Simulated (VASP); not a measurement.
## GaP: single point with PBE

Crystal: GaP.

```
CELL_PARAMETERS angstrom
3.84211 0.00000 0.00000
-1.92106 3.32737 0.00000
0.00000 0.00000 6.33699
ATOMIC_POSITIONS crystal
Ga 0.33333 0.66667 0.00059
Ga 0.66667 0.33333 0.50059
P 0.33333 0.66667 0.37441
P 0.66667 0.33333 0.87441
```

The cell was built by a generator and needn't be a form met in nature.

```json
{
  "Program": "VASP 6.6.1",
  "Task": "single point",
  "Functional": "PBE",
  "Potentials or basis": "VASP PAW PBE potentials, release 64 (Ga_d, P)",
  "Cutoff": "520 eV",
  "k mesh": "12 × 12 × 4",
  "Occupations": "fermi-dirac, width 0.02 eV",
  "Spin": "no spin polarisation"
}
```

| Quantity | Value |
| --- | --- |
| Pressure | 2.4 GPa |
| Band gap on the k mesh | 1.37 eV, direct |

Stress tensor (GPa, compression positive):
```
2.39 0.00 0.00
0.00 2.39 0.00
0.00 0.00 2.30
```

Levels at points of the mesh, in eV from the valence-band top:
```
           k point  band 16  band 17  band 18  band 19  band 20  band 21
(0.00, 0.00, 0.00)    -0.19     0.00     0.00     1.37     1.83     3.65
(0.50, 0.00, 0.00)    -2.74    -2.47    -1.21     1.53     2.87     3.80
(0.00, 0.00, 0.50)    -0.70    -0.70    -0.70     2.14     2.14     4.42
(0.50, 0.00, 0.50)    -2.18    -2.10    -2.10     1.69     1.69     3.04
```

It took 2.1 min on 1 thread of Intel(R) Xeon(R) Platinum 8488C (Sapphire Rapids) (shared host), peak memory 0.24 GiB.

A k mesh can miss the band edges. A hybrid or GW would open this gap; PBE tends to underestimate it.
